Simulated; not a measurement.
## CdO: from pressures at one cell to lattice constants

```cif
data_structure
_symmetry_space_group_name_H-M 'F-43m'
_symmetry_Int_Tables_number 216
_cell_length_a 5.1342
_cell_length_b 5.1342
_cell_length_c 5.1342
_cell_angle_alpha 90.000
_cell_angle_beta 90.000
_cell_angle_gamma 90.000
_cell_volume 135.33
loop_
_atom_site_label
_atom_site_type_symbol
_atom_site_symmetry_multiplicity
_atom_site_Wyckoff_symbol
_atom_site_fract_x
_atom_site_fract_y
_atom_site_fract_z
_atom_site_occupancy
Cd1 Cd 4 a 0.00000 0.00000 0.00000 1
O1 O 4 d 0.25000 0.25000 0.75000 1
```

The runs use the primitive cell with vectors (0.000, 2.567, 2.567), (2.567, 0.000, 2.567), (2.567, 2.567, 0.000) Å, to which the k mesh refers.

The structure is cubic, space group F-43m (No. 216). Conventional cell: a = 5.134 Å, b = 5.134 Å, c = 5.134 Å, α = 90.00°, β = 90.00°, γ = 90.00°. Cd (site symmetry -43m) has 4 O at 2.22 Å as nearest neighbours. Around O (site symmetry -43m) lie 4 Cd at 2.22 Å.

The structure comes from a relaxation in the same program, started in the zincblende type, and has space group F-43m. Whether it is a known phase or the ground state wasn't checked.

All-electron LAPW, scalar-relativistic.

Numerical set-up: a Γ-centred 13×13×13 k mesh, Fermi–Dirac smearing of 0.05 eV, basis error target 0.5 meV/atom, no spin polarisation.

With PBE, a Birch–Murnaghan fit over five volumes gives V0 = 16.93 Å³/atom, B0 = 92.4 GPa and B0′ = 4.66. At the listed cell (16.92 Å³/atom) the functionals give these pressures:

| functional | P (GPa) |
| --- | --- |
| PBE | 0.08 |
| LDA | -8.30 |
| PBEsol | -4.49 |
| r²SCAN | -3.71 |

(1) Taking the stiffness at this cell, B = B0 + B0′P = 92.8 GPa, to hold for all functionals, estimate each one's zero-pressure volume for this shape.

(2) A second LDA run at V/V(cell) = 1.04 gives -11.03 GPa. Use both LDA points to improve its estimate.

Answers

(1) Murnaghan's form from the cell, V0 = V (1 − B0′P/B)^(−1/B0′), gives LDA 15.70, PBEsol 16.19, r²SCAN 16.31 Å³/atom, against 16.93 for PBE; in length, LDA -2.5 %, PBEsol -1.5 %, r²SCAN -1.2 % from PBE. Each functional's own stiffness differs, by 20 to 30 % at times, and the shifts of volume are uncertain by as much.

(2) The mean modulus over that step is −ΔP/Δln V = 70 GPa. A Murnaghan curve with the same B0′ through both points has B0 = 115 GPa and V0 = 15.49 Å³/atom, which replaces the first estimate of 15.70.

Cost: 9 timed runs behind this (inputs of 2 atoms) took 30 to 50 s of wall time each (median 35 s), on one thread of Arm Neoverse V2. Launch command: `dft run input.yaml --threads 1 --pin off --max-ram 2048MiB --backend cpu --events-out ev --progress --plain --runs-dir out`. The hosts were shared, and the program was a development build.
